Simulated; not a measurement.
An input:

```yaml
crystal:
  lattice:
    - [-3.2535034935, 2.8506432264, 1.3525486938]
    - [2.8506432264, -3.2535034935, 1.3525486938]
    - [2.3641658194, 2.3641658194, -2.0903880108]
  atoms:
    - { symbol: Al, position: [0.9895142962, 0.0104857038, 0.0] }
    - { symbol: Al, position: [0.7604857038, 0.2395142962, 0.5] }
hamiltonian:
  xc: lda
  pseudopotentials:
    kind: paw
    paw:
      Al: "pseudopotentials/Al.paw"
basis:
  ecutwfc: 420
  fft_grid_basis: typed
kpoints:
  mp_grid: { grid: [26, 26, 18], shift: [0, 0, 0] }
magnetization:
  spin_polarized: false
scf:
  occupations: { method: fermi_dirac, width: 0.1 }
output:
  write_density: true
  write_potential: true
  elf: true
  volumetric_format: npy
```

Terminal output

```
Warning: the record states the generating functional pbe (its physics header spells it `PBE`), which answers neither for hamiltonian.xc's functional nor for the lda family's — results may be inconsistent (PPs are generated against a specific XC)
Engine: dft, aarch64-unknown-linux-gnu
Pseudopotentials: kind: paw
Pseudopotential: Al, paw, valence charge 3, recommended cutoff 420 eV (normal) 
Functional definition: SPW92
  exchange = slater_x
  correlation = pw_c
Crystal: 2 atoms, lattice volume = 33.897 Å³
Basis set: ecut = 420 eV, 671 PW (Γ)
Bands: 7, of which v1, the nominal top of the filled ones, is band 3 counted from 1 (2 counted from 0)
Symmetry: 4 space group operations
Space group: C2/c (ITA 15), of the structure as read, at distance tolerance 3.2e-5 Å
k-points: 3174 of 12168
Non-local potential: Al, projectors of the file, l = 0: 2, l = 1: 2, l = 2: 1
PAW form: soft (Blöchl's): semilocal exchange-correlation on the pseudo side does not see the compensation charge
PAW frozen core: Al, regenerated for the run's functional, and the local potential with it (the file was generated under x = pbe(κ = 0.804, μ = 0.2195149727645171), c = pbe(β = 0.06672455060314922))
PAW one-centre angular grid: Al, 110 points (default); XC on 64 Gauss nodes
Initial density: superposition of atomic densities (neutral atoms: chi_scale 0, normalization atom), corrected by the library's trained network
Initial wavefunctions: pseudopotential atomic-orbital guess
Functional: x = slater, c = lda
SCF iter   1: F=—  HF=-1025.593394 eV  |F-HF|=—  |Δ(HF+E_count)|=         —  Δρ=3.61e-3  dr2=4.50e-3  ethr=1.77e-3  ⟨swp⟩=5.1  Hψ=180978  notcnv=0
SCF iter   2: F=—  HF=-1025.592345 eV  |F-HF|=—  |Δ(HF+E_count)|=   1.05e-3  Δρ=2.23e-3  dr2=1.80e-3  ethr=7.50e-5  ⟨swp⟩=1.0  Hψ=47610  notcnv=0
SCF iter   3: F=—  HF=-1025.591617 eV  |F-HF|=—  |Δ(HF+E_count)|=   7.29e-4  Δρ=1.45e-4  dr2=1.49e-5  ethr=3.01e-5  ⟨swp⟩=2.0  Hψ=31766  notcnv=0
SCF iter   4: F=—  HF=-1025.591614 eV  |F-HF|=—  |Δ(HF+E_count)|=   2.26e-6  Δρ=1.00e-4  dr2=1.36e-5  ethr=2.48e-7  ⟨swp⟩=2.0  Hψ=28863  notcnv=0
iter 5 did not close the SCF: its close was put off for the readings that it lacked (scf_convergence_deferred on its scf_iter line)
SCF iter   5: F=-1025.591610 eV  HF=-1025.591610 eV  |F-HF|=2.37e-9  |Δ(HF+E_count)|=   4.41e-6  Δρ=4.64e-6  dr2=3.77e-9  ethr=2.26e-7  ⟨swp⟩=1.9  Hψ=28032  notcnv=0
SCF iter   6: F=-1025.591610 eV  HF=-1025.591610 eV  |F-HF|=6.66e-11  |Δ(HF+E_count)|=   6.79e-9  Δρ=8.65e-7  dr2=1.36e-10  ethr=6.28e-11  ⟨swp⟩=1.1  Hψ=65573  notcnv=0
the search or the solves at the SCF's close seem to have found levels that the self-consistency loop had missed (the run counts 1). By its estimate they hold under 1e-12 electrons; where the run keeps them, the occupations were computed again with them
SCF 1 converged in 6 iterations: F = -1025.591610 eV  dr2 = 1.36e-10
SCF converged after 6 iterations
Free energy (F): -1025.591610 eV
Harris-Foulkes:  -1025.591610 eV  (|F-HF|=6.66e-11)
Internal energy: -1025.564889 eV  (E = F + TS)
E sigma→0 (E₀):  -1025.578250 eV
Entropy (-TS):   -0.026721 eV (-13.360 meV/atom)
Fermi energy:    7.386925 eV
--- Per-component energies (eV) ---
  E_band       = 18.168679
  E_kinetic    = 45.703132
  E_local      = 15.007072  (includes V_loc(G=0)·N_el)
  E_nonlocal   = 22.438854
  E_hartree    = 0.779927
  E_xc         = -78.564003
  E_vxc        = -58.419021  (∫ρ·V_xc dr)
  E_paw        = -886.670099  (= ΣΔE_a)
  E_vpaw       = -8.121209  (= ΣTr[D̂ρ^β])
  E_aug_tail   = -0.000008  (compensation charges beyond the density's cutoff)
  E_ewald      = -144.371198
  E_core_change = 0.111433  (= ΣΔE_core)
  E_smearing   = -0.026721  (= −TS)
  E_closure    = 0.000000  (closes the sum)
  Σ components = -1025.591610   (vs F -1025.591610, Δ=0.00e0)
--- Band table (eV; the first three rows and the last of 3174) ---
  k-point 0: bands = ["-3.5427", "3.8497", "4.6745", "13.2693", "13.5122", "15.4789", "16.6898"]
  k-point 1: bands = ["-3.4863", "3.9014", "4.7297", "11.7604", "14.9360", "15.5276", "16.6435"]
  k-point 2: bands = ["-3.3172", "4.0567", "4.8951", "10.1477", "15.6634", "16.1919", "16.2037"]
  k-point 3173: bands = ["2.4122", "2.4122", "3.3881", "3.3881", "16.7217", "16.7217", "17.3753"]
```

The run behind this (2 atoms in its input) took 26 s on 2 threads (processor not recorded). The program was a development build.
